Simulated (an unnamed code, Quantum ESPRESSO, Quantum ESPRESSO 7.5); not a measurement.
## F-SiC-H chair, 1 layer in an electric field

Wanted: polarisability and gap of F-SiC-H chair, 1 layer against a perpendicular field.

Program: Quantum ESPRESSO 7.5. Level of theory: plane-wave DFT, PBE, GBRV ultrasoft pseudopotentials (geometry and cross-check by the unnamed code with PAW datasets; geometry under PBE). Results are calculated unless marked as measured.

## 1. The structure

The cell holds 4 atoms: 1 H, 1 C, 1 Si and 1 F. Its edges and angles: a = 3.086 Å, b = 3.086 Å, c = 20.373 Å, α = 90.0°, β = 90.0°, γ = 120.0°. Vacuum lies along c.

Coordinates:

```cif
data_structure
_symmetry_space_group_name_H-M 'P 1'
_symmetry_Int_Tables_number 1
_cell_length_a 3.0855
_cell_length_b 3.0855
_cell_length_c 20.3733
_cell_angle_alpha 90.000
_cell_angle_beta 90.000
_cell_angle_gamma 120.000
_cell_volume 167.97
loop_
_atom_site_label
_atom_site_type_symbol
_atom_site_fract_x
_atom_site_fract_y
_atom_site_fract_z
_atom_site_occupancy
H1 H 0.66667 0.33333 0.41721 1
C2 C 0.66667 0.33333 0.46973 1
Si3 Si 0.33333 0.66667 0.50033 1
F4 F 0.33333 0.66667 0.58279 1
```

This sheet is a model structure: its symmetry is held, and its stability is not tested here.

## 2. Relaxation with the unnamed code

A relaxation in the unnamed code fixes the structure of this slab for the runs on it.

File input.yaml:

```yaml
crystal:
  lattice:
    - [3.0855, 0.0, 0.0]
    - [-1.54275, 2.6721213834, 0.0]
    - [0.0, 0.0, 20.3733333333]
  atoms:
    - { symbol: H, position: [0.6666666667, 0.3333333333, 0.4172120419] }
    - { symbol: C, position: [0.6666666667, 0.3333333333, 0.4697316754] }
    - { symbol: Si, position: [0.3333333333, 0.6666666667, 0.5003272251] }
    - { symbol: F, position: [0.3333333333, 0.6666666667, 0.5827879581] }
kpoints:
  mp_grid: { grid: [12, 12, 1] }
hamiltonian:
  xc: pbe
scf:
  occupations: { method: fermi_dirac, width: 0.05 }
  convergence: { dr2_threshold: 1.0e-08 }
efield:
  axis: 3
  dipole_correction: true
  ramp_position: 0.97
  ramp_width: 0.04
relax:
  f_tol: 0.01
  cell: { fix: [c, alpha, beta] }
output:
  write_potential: true
  write_density: true
  volumetric_format: npy
```

Run with:

```console
$ dft run input.yaml --threads 2 --pin off --max-ram 4096MiB --backend cpu --events-out ev --progress --plain --runs-dir out
```

Numbers of over 12 decimals in the logs are rounded to 6 here.

Output:

```text
Warning: relax.cell: scf.convergence.dr2_threshold = 1e-8 eV is looser than the 4e-10 eV advised for a relaxation that steers and ends on the stress (1e-10 eV for each atom of the cell: 4). What an SCF threshold leaves in a stress goes as its square root, and in the free energy as the threshold itself, and one threshold admits the most on a small cell: [figures from the program's tests cut] Set scf.convergence.dr2_threshold to 4e-10 eV or tighter. The threshold is an SCF's pass mark: one that does not reach it within its budget of iterations ends unconverged, or closes short of it on a stop that the run arms, and scf.convergence.dr2_threshold's page says what that costs each kind of run
Engine: dft, aarch64-unknown-linux-gnu
Pseudopotentials: kind: paw
Pseudopotential: H, paw, valence charge 1, recommended cutoff 420 eV (normal), H.paw
Pseudopotential: C, paw, valence charge 4, recommended cutoff 420 eV (normal), C.paw
Pseudopotential: Si, paw, valence charge 4, recommended cutoff 420 eV (normal), Si.paw
Pseudopotential: F, paw, valence charge 7, recommended cutoff 420 eV (normal), F.paw
Functional definition: PBE
  parameter kappa = 0.804
  parameter beta = 0.066725
  exchange = pbe_x(kappa = kappa, mu = beta*pi^2/3)
  correlation = pbe_c(beta = beta)
Crystal: 4 atoms, lattice volume = 167.975 Å³
Basis set: ecut = 420 eV, 3297 PW (Γ), exchange–correlation on 48×48×288 points (8 copies of the dense FFT grid, shifted against one another)
Bands: 12, of which v1, the nominal top of the filled ones, is band 8 counted from 1 (7 counted from 0)
Symmetry: 6 space group operations
Space group: P3m1 (ITA 156), of the structure as read, at distance tolerance 5.5e-5 Å
k-points: 19 of 144 (time reversal used)
Non-local potential: H, projectors of the file, l = 0: 2, l = 1: 1
Non-local potential: C, projectors of the file, l = 0: 2, l = 1: 2, l = 2: 1
Non-local potential: Si, projectors of the file, l = 0: 2, l = 1: 2, l = 2: 2
Non-local potential: F, projectors of the file, l = 0: 2, l = 1: 2, l = 2: 1
PAW form: soft (Blöchl's): semilocal exchange-correlation on the pseudo side does not see the compensation charge
PAW one-centre angular grid: H, 110 points (default); XC on 64 Gauss nodes
PAW one-centre angular grid: C, 110 points (default); XC on 64 Gauss nodes
PAW one-centre angular grid: Si, 110 points (default); XC on 64 Gauss nodes
PAW one-centre angular grid: F, 110 points (default); XC on 64 Gauss nodes
Initial density: superposition of atomic densities (neutral atoms: chi_scale 0, normalization atom), corrected by the library's trained network
Initial wavefunctions: pseudopotential atomic-orbital guess
Functional: x = pbe(κ = 0.804, μ = 0.219515), c = pbe(β = 0.066725)
SCF iter   1: F=—  HF=-1712.392407 eV  |F-HF|=—  |Δ(HF+E_count)|=         —  Δρ=1.93e-3  dr2=2.10e-2  ethr=1.77e-3  p=-0.206 e·Å  D=-2.22e-1 V/Å  ΔV_dip=4.52 eV  dr2_dipole=5.44e-4  V_vac-E_F(+/−)=7.29/2.77 eV  ⟨swp⟩=8.2  Hψ=1870  notcnv=0
efield: sawtooth ramp at fractional position 0.9700 (set: `efield.ramp_position`, or a place that a band, a saddle search or an elastic batch's reference lends), width 0.0400; the density the first Hamiltonian is built on has a dipole p = -0.206 e·Å; the dipole correction subtracts the counter field D = -2.22e-1 V/Å, which shifts the + side's vacuum level by +4.52 eV against the − side's; the planar-averaged density in the ramp window peaks in size at 7.2e-6 e/Å³
preconditioner: auto → none  [insulator: Δε(μ)=3.365 eV  Ē_g=11.333 eV  σ=0.050 eV  W_gap=1.00  n_scr=10 (ndim 8)  ℏωp=10.7 eV  f_vac=0.713  D(μ)=0.00/eV (n_scr^D=0)  ε∞_Penn≈1.9]
SCF iter   2: F=—  HF=-1712.394872 eV  |F-HF|=—  |Δ(HF+E_count)|=   2.47e-3  Δρ=1.91e-3  dr2=1.44e-2  ethr=1.32e-4  p=-0.190 e·Å  D=-2.05e-1 V/Å  ΔV_dip=4.17 eV  dr2_dipole=3.58e-3  V_vac-E_F(+/−)=6.85/2.68 eV  ⟨swp⟩=3.6  Hψ=621  notcnv=0
SCF iter   3: F=—  HF=-1712.391351 eV  |F-HF|=—  |Δ(HF+E_count)|=   3.52e-3  Δρ=6.36e-4  dr2=1.28e-3  ethr=8.98e-5  p=-0.211 e·Å  D=-2.27e-1 V/Å  ΔV_dip=4.62 eV  dr2_dipole=1.17e-6  V_vac-E_F(+/−)=7.18/2.55 eV  ⟨swp⟩=3.2  Hψ=459  notcnv=0
SCF iter   4: F=—  HF=-1712.391658 eV  |F-HF|=—  |Δ(HF+E_count)|=   3.06e-4  Δρ=2.89e-4  dr2=1.72e-4  ethr=8.00e-6  p=-0.217 e·Å  D=-2.33e-1 V/Å  ΔV_dip=4.75 eV  dr2_dipole=1.33e-6  V_vac-E_F(+/−)=7.20/2.45 eV  ⟨swp⟩=2.1  Hψ=432  notcnv=0
SCF iter   5: F=—  HF=-1712.391772 eV  |F-HF|=—  |Δ(HF+E_count)|=   1.15e-4  Δρ=8.10e-5  dr2=9.98e-6  ethr=1.08e-6  p=-0.219 e·Å  D=-2.35e-1 V/Å  ΔV_dip=4.80 eV  dr2_dipole=1.14e-7  V_vac-E_F(+/−)=7.22/2.42 eV  ⟨swp⟩=2.1  Hψ=404  notcnv=0
SCF iter   6: F=—  HF=-1712.391872 eV  |F-HF|=—  |Δ(HF+E_count)|=   1.00e-4  Δρ=1.76e-5  dr2=5.11e-7  ethr=6.24e-8  p=-0.219 e·Å  D=-2.36e-1 V/Å  ΔV_dip=4.81 eV  dr2_dipole=7.13e-9  V_vac-E_F(+/−)=7.23/2.42 eV  ⟨swp⟩=2.4  Hψ=444  notcnv=0
SCF iter   7: F=—  HF=-1712.391874 eV  |F-HF|=—  |Δ(HF+E_count)|=   1.19e-6  Δρ=6.12e-6  dr2=3.68e-8  ethr=3.20e-9  p=-0.219 e·Å  D=-2.36e-1 V/Å  ΔV_dip=4.81 eV  dr2_dipole=9.18e-10  V_vac-E_F(+/−)=7.23/2.42 eV  ⟨swp⟩=2.1  Hψ=362  notcnv=0
SCF iter   8: F=-1712.391874 eV  HF=-1712.391874 eV  |F-HF|=1.47e-9  |Δ(HF+E_count)|=   2.72e-8  Δρ=1.16e-6  dr2=3.58e-9  ethr=6.25e-11  p=-0.219 e·Å  D=-2.36e-1 V/Å  ΔV_dip=4.81 eV  dr2_dipole=2.05e-10  V_vac-E_F(+/−)=7.23/2.42 eV  ⟨swp⟩=10.1  Hψ=1569  notcnv=0
SCF 1 converged in 8 iterations: F = -1712.391874 eV  dr2 = 3.58e-9
  greatest PAW one-centre occupation: 0.932 electrons in one spin orbital (limit 2), on the F atom at site 3 (counted from 0), in its partial waves of l = 0
relax step   1: F+E_penalty+E_count = -1712.39187363 eV  Δ(F+E_penalty+E_count) = +0.000e0 eV  max|allowed force component| = 2.419e0 eV/Å  Δτ_max = 0.0000 Å  P = -0.588 GPa  Ω = 167.975 Å³  fix = [c, alpha, beta]  reactions: c -3.329 GPa  (8 SCF iters, accepted)
Crystal: 4 atoms, lattice volume = 172.774 Å³
Basis set: ecut = 420 eV, 3345 PW (Γ), exchange–correlation on 48×48×288 points (8 copies of the dense FFT grid, shifted against one another)
Initial density: handed on by an earlier stage of this run
Initial wavefunctions: those handed on with the density
iter 1 solved again at ethr=4.52e-4 eV; its pass at ethr=3.10e-3 eV (dr2=7.23e-2 eV) is discarded
SCF iter   1: F=—  HF=-1712.538159 eV  |F-HF|=—  |Δ(HF+E_count)|=         —  Δρ=7.14e-3  dr2=7.33e-2  ethr=4.52e-4  p=-0.226 e·Å  D=-2.36e-1 V/Å  ΔV_dip=4.81 eV  dr2_dipole=1.83e-3  V_vac-E_F(+/−)=7.20/2.39 eV  ⟨swp⟩=1.0  Hψ=1942  notcnv=0
[...]
relax step   6: F+E_penalty+E_count = -1712.56142757 eV  Δ(F+E_penalty+E_count) = -4.437e-3 eV  max|allowed force component| = 1.537e-3 eV/Å  Δτ_max = 0.0000 Å  P = +0.037 GPa  Ω = 172.605 Å³  fix = [c, alpha, beta]  reactions: c -0.002 GPa  stress off target by 5.61e-2 GPa on what of the cell is left free  SCF on the basis re-selected at this cell (its energy is not comparable with the rows above)  (7 SCF iters)
[...]
relax step   7: F+E_penalty+E_count = -1712.56132179 eV  Δ(F+E_penalty+E_count) = +1.058e-4 eV  max|allowed force component| = 8.812e-3 eV/Å  Δτ_max = 0.0004 Å  P = +0.010 GPa  Ω = 172.793 Å³  energy of the carried Pulay correction = -1.456e-4 eV  fix = [c, alpha, beta]  reactions: c -0.002 GPa  (6 SCF iters, accepted)
iter 1 solved again at ethr=1.02e-6 eV; its pass at ethr=3.10e-3 eV (dr2=1.64e-4 eV) is discarded
SCF iter   1: F=—  HF=-1712.561096 eV  |F-HF|=—  |Δ(HF+E_count)|=         —  Δρ=1.39e-5  dr2=2.10e-8  ethr=1.02e-6  p=-0.200 e·Å  D=-2.09e-1 V/Å  ΔV_dip=4.27 eV  dr2_dipole=4.38e-10  V_vac-E_F(+/−)=6.83/2.57 eV  ⟨swp⟩=3.6  Hψ=2552  notcnv=0
efield: sawtooth ramp at fractional position 0.9700 (set: `efield.ramp_position`, or a place that a band, a saddle search or an elastic batch's reference lends), width 0.0400; the density the first Hamiltonian is built on has a dipole p = -0.200 e·Å; the dipole correction subtracts the counter field D = -2.09e-1 V/Å, which shifts the + side's vacuum level by +4.27 eV against the − side's; the planar-averaged density in the ramp window peaks in size at 3.5e-6 e/Å³
eigensolver tolerance schedule: the retry pair's looser diagonalisation over-reported the residual by 7786.82 of it (diagonalisation noise at an unbounded share of the residual, at the tolerance the schedule requests for it); recorded, not acted on — ethr = c·dr2/N_el stays at c = 1.0e-1
preconditioner: auto → none  [insulator: Δε(μ)=3.530 eV  Ē_g=11.556 eV  σ=0.050 eV  W_gap=1.00  n_scr=10 (ndim 8)  ℏωp=10.6 eV  f_vac=0.722  D(μ)=0.00/eV (n_scr^D=0)  ε∞_Penn≈1.8]
SCF iter   2: F=—  HF=-1712.561376 eV  |F-HF|=—  |Δ(HF+E_count)|=   2.80e-4  Δρ=7.76e-6  dr2=2.15e-8  ethr=1.31e-10  p=-0.200 e·Å  D=-2.09e-1 V/Å  ΔV_dip=4.27 eV  dr2_dipole=1.27e-9  V_vac-E_F(+/−)=6.83/2.56 eV  ⟨swp⟩=4.1  Hψ=612  notcnv=0
iter 3 met the thresholds in force, and the SCF goes on: an eigenvalue changes by 75.04 meV, over its tolerance of 3.16 meV (output.eigenvalues, Limitations)
SCF iter   3: F=-1712.561411 eV  HF=-1712.561390 eV  |F-HF|=2.13e-5  |Δ(HF+E_count)|=   1.39e-5  Δρ=4.83e-6  dr2=2.74e-9  ethr=6.25e-11  p=-0.200 e·Å  D=-2.10e-1 V/Å  ΔV_dip=4.27 eV  dr2_dipole=1.08e-10  V_vac-E_F(+/−)=6.83/2.56 eV  ⟨swp⟩=10.8  Hψ=1945  notcnv=0
iter 4 met the thresholds in force, and the SCF goes on: an eigenvalue changes by 45.76 meV, over its tolerance of 3.16 meV (output.eigenvalues, Limitations)
SCF iter   4: F=-1712.561411 eV  HF=-1712.561403 eV  |F-HF|=7.78e-6  |Δ(HF+E_count)|=   1.35e-5  Δρ=2.36e-6  dr2=9.70e-10  ethr=1.71e-11  p=-0.200 e·Å  D=-2.09e-1 V/Å  ΔV_dip=4.27 eV  dr2_dipole=8.47e-11  V_vac-E_F(+/−)=6.83/2.56 eV  ⟨swp⟩=9.6  Hψ=1847  notcnv=0
Mixer restart at iter 4: flushing history
SCF iter   5: F=-1712.561411 eV  HF=-1712.561411 eV  |F-HF|=5.42e-9  |Δ(HF+E_count)|=   7.79e-6  Δρ=1.07e-6  dr2=4.94e-9  ethr=6.06e-12  p=-0.200 e·Å  D=-2.10e-1 V/Å  ΔV_dip=4.27 eV  dr2_dipole=8.32e-10  V_vac-E_F(+/−)=6.83/2.56 eV  ⟨swp⟩=10.1  Hψ=1875  notcnv=0
SCF 8 converged in 5 iterations: F = -1712.561411 eV  dr2 = 4.94e-9
relax step   8: F+E_penalty+E_count = -1712.56141080 eV  Δ(F+E_penalty+E_count) = -8.901e-5 eV  max|allowed force component| = 8.877e-3 eV/Å  Δτ_max = 0.0000 Å  P = +0.011 GPa  Ω = 172.793 Å³  fix = [c, alpha, beta]  reactions: c -0.002 GPa  stress off target by 1.70e-2 GPa on what of the cell is left free  SCF on the basis re-selected at this cell (its energy is not comparable with the rows above)  (5 SCF iters)
basis re-selected at this cell: Δ(F+E_penalty+E_count) = -8.901e-5 eV, ΔP = +0.001 GPa vs the last step (what re-selecting the basis moved, of the pressure what is left beyond the Pulay correction that the steps carried, after the strain that the cell walked since its last selection, with what the two solves' SCF thresholds leave and, on support functions, any second-order correction that the steps lacked; it is no m [...]
WARN: The output density's exchange-correlation potential varies sharply where the density is thin. Do not read a vacuum level from v_tot or v_xc, or from such a field of the output density. On a cell that repeats whose density bears no net charge and no dipole along the vacuum's axis use v_es (v_loc + v_h of the components); under efield.dipole_correction with no amplitude use v_es + v_field, which holds any externa [...]
SCF converged after 5 iterations
an eigenvalue changed by more than its tolerance at an iteration that met the thresholds in force, so the SCF went on 2 times, its first undamped step at iteration 4: the last check found none over its tolerance
Free energy (F): -1712.561411 eV
Harris-Foulkes:  -1712.561411 eV  (|F-HF|=5.42e-9)
Internal energy: -1712.561411 eV  (E = F + TS)
E sigma→0 (E₀):  -1712.561411 eV
Fermi energy:    -2.193208 eV
Dipole field:    D = -0.209465 V/Å  (p = -0.200021 e·Å, saw-weighted, corrected)
Work function:   Φ+ = 6.8312 eV   Φ− = 2.5637 eV
Levels:          The Fermi level and band energies are counted from a zero that moves with the ramp; work functions are not
--- Per-component energies (eV) ---
  E_band       = -179.014480
  E_kinetic    = 355.288062
  E_local      = -6810.698039  (includes V_loc(G=0)·N_el)
  E_nonlocal   = 126.302922
  E_hartree    = 3222.836145
  E_xc         = -193.256115
  E_vxc        = -221.775816  (∫ρ·V_xc dr)
  E_paw        = -813.215429  (= ΣΔE_a)
  E_vpaw       = -76.072554  (= ΣTr[D̂ρ^β])
  E_aug_tail   = 0.000798  (compensation charges beyond the density's cutoff)
  E_efield     = 0.020949  (sawtooth field / dipole correction)
  E_vefield    = 2.264963  (∫n·V_field dr)
  E_ewald      = 2400.159296
  E_smearing   = -0.000000  (= −TS)
  E_closure    = 0.000000  (closes the sum)
  Σ components = -1712.561411   (vs F -1712.561411, Δ=0.00e0)
--- Forces (eV/Å), atoms counted from 1 ---
  atom   1  H     -0.00000000     0.00000000     0.00099461
  atom   2  C      0.00000000    -0.00000000    -0.00736162
  atom   3  Si    -0.00000000     0.00000000     0.00885320
  atom   4  F      0.00000000    -0.00000000    -0.00258329
  max |Σ_I F_I| component: 9.71e-5 eV/Å
--- Stress (GPa, compression-positive) ---
        0.016967      -0.000000      -0.000000
       -0.000000       0.016967      -0.000000
       -0.000000      -0.000000      -0.001785
  P = ⅓ Tr σ = 0.0107 GPa (0.107 kbar)
--- Band table (eV; the first three rows and the last of 19) ---
  k-point 0: bands = [... 4 lower, -7.0388, -7.0388, -3.9748, -3.9748, -0.4409, 0.9659, 1.3809, 2.3712]
  k-point 1: bands = [... 4 lower, -7.0846, -7.0668, -4.4953, -4.0980, -0.3053, 1.1069, 1.6859, 2.5447]
  k-point 2: bands = [... 4 lower, -7.2075, -7.1445, -5.5956, -4.3991, 0.0893, 1.5167, 1.9227, 2.9502]
  k-point 18: bands = [... 4 lower, -8.7474, -8.1661, -7.0017, -6.5709, 2.7860, 3.1662, 4.5137, 5.5635]
--- Relaxed structure (6 steps of the walk, 6 accepted, 2 SCFs on fresh bases) ---
  F+E_penalty+E_count = -1712.56141080 eV   max|allowed force component| = 8.877e-3 eV/Å   (the final SCF, on the basis selected at the relaxed cell)
  cell:  # Å, volume = 172.7933 Å³
    - [3.129443, 0.0, 0]
    - [-1.564721, 2.710177, 0]
    - [0, 0, 20.3733333333]
  atoms:
    - { symbol: H, position: [0.666667, 0.333333, 0.418417] }
    - { symbol: C, position: [0.666667, 0.333333, 0.472768] }
    - { symbol: Si, position: [0.333333, 0.666667, 0.500225] }
    - { symbol: F, position: [0.333333, 0.666667, 0.578649] }
```

Run time: 16 s. Hardware: 2 threads of Arm Neoverse V2, shared host; peak memory 0.38 GiB.

Step by step:

| step | energy less that of the first step (eV) | largest force component (eV/Å) | pressure (GPa) | volume (Å³) |
| --- | --- | --- | --- | --- |
| 1 | 0.0000 | 2.4190 | -0.59 | 167.97 |
| 2 | -0.1262 | 1.5647 | -0.54 | 172.77 |
| 3 | -0.1643 | 0.1785 | 0.03 | 172.85 |
| 4 | -0.1651 | 0.0252 | -0.02 | 172.63 |
| 5 | -0.1651 | 0.0015 | 0.00 | 172.61 |
| 6* | -0.1696 | 0.0015 | 0.04 | 172.61 |
| 7 | -0.1694 | 0.0088 | 0.01 | 172.79 |
| 8* | -0.1695 | 0.0089 | 0.01 | 172.79 |

Relaxation steps marked * repeat the geometry before them on a plane-wave basis chosen anew for their cell, so energy and pressure can jump there.

Forces are held to the 6 operations that the run works with; a distortion that breaks them can't arise in this run.

| cell as run | before | after | change |
| --- | --- | --- | --- |
| a (Å) | 3.086 | 3.129 | +1.4 % |
| b (Å) | 3.086 | 3.129 | +1.4 % |

The atoms that moved most (Å, along periodic axes as changes of fractional coordinates times the final cell, across vacuum about the mean position):

| atom | dx | dy | dz | length |
| --- | --- | --- | --- | --- |
| F4 | 0.000 | 0.000 | -0.084 | 0.084 |
| C2 | 0.000 | 0.000 | 0.062 | 0.062 |
| H1 | 0.000 | 0.000 | 0.025 | 0.025 |

The relaxed structure:

```cif
data_structure
_symmetry_space_group_name_H-M 'P 1'
_symmetry_Int_Tables_number 1
_cell_length_a 3.1294
_cell_length_b 3.1294
_cell_length_c 20.3733
_cell_angle_alpha 90.000
_cell_angle_beta 90.000
_cell_angle_gamma 120.000
_cell_volume 172.79
loop_
_atom_site_label
_atom_site_type_symbol
_atom_site_fract_x
_atom_site_fract_y
_atom_site_fract_z
_atom_site_occupancy
H1 H 0.66667 0.33333 0.41842 1
C2 C 0.66667 0.33333 0.47277 1
Si3 Si 0.33333 0.66667 0.50022 1
F4 F 0.33333 0.66667 0.57865 1
```

This step gave:

* free energy: -1712.5614 eV
* Fermi energy: -2.193 eV
* gap by band count: 3.534 eV
* symmetry operations: 6
* dipole along the normal: -0.2000 e·Å
* vacuum level at the upper face over a Fermi level inside the gap: 6.831 eV
* vacuum level at the lower face over a Fermi level inside the gap: 2.564 eV

(Continued in part 2 of 6.)

[Logs are printed without paths, hosts, clocks, repeated set-up lines and the standing remarks that a program may print on its own settings, such as how far it seeks lower states.]

[Hosts, paths, dates, database ids (printed as entryN), source tags and the programs' standing remarks are cut or masked in the printed files.]

[Maps of the electrostatic potential energy from the unnamed code leave out the sawtooth potential of an applied field or a dipole correction, so their vacuum need not be flat; planar profiles and work functions include it.]
